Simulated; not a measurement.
input.yaml

```yaml
crystal:
  lattice:
    - [4.2842224358, 0.0, 0.0]
    - [-2.1421112179, 3.7102454649, 0.0]
    - [0.0, 0.0, 2.693542979]
  atoms:
    - { symbol: Ru, position: [0.0, 0.0, 0.0] }
    - { symbol: Ru, position: [0.3333333333, 0.6666666667, 0.5] }
    - { symbol: Ru, position: [0.6666666667, 0.3333333333, 0.5] }
hamiltonian:
  xc: revpbe
  pseudopotentials:
    kind: paw
    paw:
      Ru: "pseudopotentials/Ru.paw"
basis:
  ecutwfc: 420
  fft_grid_basis: typed
kpoints:
  mp_grid: { grid: [11, 11, 15], shift: [0, 0, 0] }
magnetization:
  spin_polarized: false
scf:
  occupations: { method: fermi_dirac, width: 0.1 }
```

Terminal output

```
Engine: dft, x86_64-unknown-linux-gnu
Pseudopotentials: kind: paw
Pseudopotential: Ru, paw, valence charge 16, recommended cutoff 420 eV (normal) 
Functional definition: revPBE
  parameter kappa = 1.245
  parameter beta = 0.06672455060314922
  exchange = pbe_x(kappa = kappa, mu = beta*pi^2/3)
  correlation = pbe_c(beta = beta)
Crystal: 3 atoms, lattice volume = 42.815 Å³
Basis set: ecut = 420 eV, 843 PW (Γ)
Bands: 29, of which v1, the nominal top of the filled ones, is band 24 counted from 1 (23 counted from 0)
Symmetry: 24 space group operations
Space group: P6/mmm (ITA 191), of the structure as read, at distance tolerance 3.5e-5 Å
k-points: 128 of 1815
Non-local potential: Ru, projectors of the file, l = 0: 3, l = 1: 2, l = 2: 2, l = 3: 1
PAW form: soft (Blöchl's): semilocal exchange-correlation on the pseudo side does not see the compensation charge
PAW frozen core: Ru, regenerated for the run's functional, and the local potential with it (the file was generated under x = pbe(κ = 0.804, μ = 0.2195149727645171), c = pbe(β = 0.06672455060314922))
PAW one-centre angular grid: Ru, 590 points (default); XC on 64 Gauss nodes
Initial density: superposition of atomic densities (neutral atoms: chi_scale 0, normalization atom), corrected by the library's trained network
Initial wavefunctions: pseudopotential atomic-orbital guess
Functional: x = revpbe(κ = 1.245, μ = 0.2195149727645171), c = pbe(β = 0.06672455060314922)
SCF iter   1: F=—  HF=-17650.930618 eV  |F-HF|=—  |Δ(HF+E_count)|=         —  Δρ=9.16e-3  dr2=1.73e-2  ethr=1.77e-3  ⟨swp⟩=4.8  Hψ=13012  notcnv=0
SCF iter   2: F=—  HF=-17650.933468 eV  |F-HF|=—  |Δ(HF+E_count)|=   2.85e-3  Δρ=5.13e-3  dr2=8.35e-3  ethr=3.60e-5  ⟨swp⟩=2.3  Hψ=6691  notcnv=0
SCF iter   3: F=—  HF=-17650.934384 eV  |F-HF|=—  |Δ(HF+E_count)|=   9.16e-4  Δρ=5.02e-4  dr2=9.29e-5  ethr=1.74e-5  ⟨swp⟩=1.5  Hψ=4663  notcnv=0
SCF iter   4: F=—  HF=-17650.934386 eV  |F-HF|=—  |Δ(HF+E_count)|=   1.82e-6  Δρ=9.07e-5  dr2=3.70e-6  ethr=1.94e-7  ⟨swp⟩=2.0  Hψ=6009  notcnv=0
iter 5 did not close the SCF: its close was put off for the readings that it lacked (scf_convergence_deferred on its scf_iter line)
SCF iter   5: F=-17650.934386 eV  HF=-17650.934386 eV  |F-HF|=5.15e-8  |Δ(HF+E_count)|=   7.58e-8  Δρ=1.36e-5  dr2=6.78e-8  ethr=7.70e-9  ⟨swp⟩=1.9  Hψ=5296  notcnv=0
SCF iter   6: F=-17650.934386 eV  HF=-17650.934386 eV  |F-HF|=1.43e-9  |Δ(HF+E_count)|=   5.86e-9  Δρ=3.07e-6  dr2=2.19e-9  ethr=1.41e-10  ⟨swp⟩=1.2  Hψ=10558  notcnv=0
SCF 1 converged in 6 iterations: F = -17650.934386 eV  dr2 = 2.19e-9
SCF converged after 6 iterations
Free energy (F): -17650.934386 eV
Harris-Foulkes:  -17650.934386 eV  (|F-HF|=1.43e-9)
Internal energy: -17650.811991 eV  (E = F + TS)
E sigma→0 (E₀):  -17650.873189 eV
Entropy (-TS):   -0.122394 eV (-40.798 meV/atom)
Fermi energy:    22.357039 eV
--- Per-component energies (eV) ---
  E_band       = -215.591612
  E_kinetic    = 1540.298751
  E_local      = -3955.995686  (includes V_loc(G=0)·N_el)
  E_nonlocal   = 1028.345908
  E_hartree    = 1275.730922
  E_xc         = -570.682218
  E_vxc        = -715.744672  (∫ρ·V_xc dr)
  E_paw        = -10397.773659  (= ΣΔE_a)
  E_vpaw       = -663.959366  (= ΣTr[D̂ρ^β])
  E_aug_tail   = -0.000449  (compensation charges beyond the density's cutoff)
  E_ewald      = -6570.519298
  E_core_change = -0.216262  (= ΣΔE_core)
  E_smearing   = -0.122394  (= −TS)
  E_closure    = -0.000000  (closes the sum)
  Σ components = -17650.934386   (vs F -17650.934386, Δ=0.00e0)
```

Cost: the run behind this (3 atoms in its input) took 1.8 s on 2 threads (processor not recorded). The program was a development build.
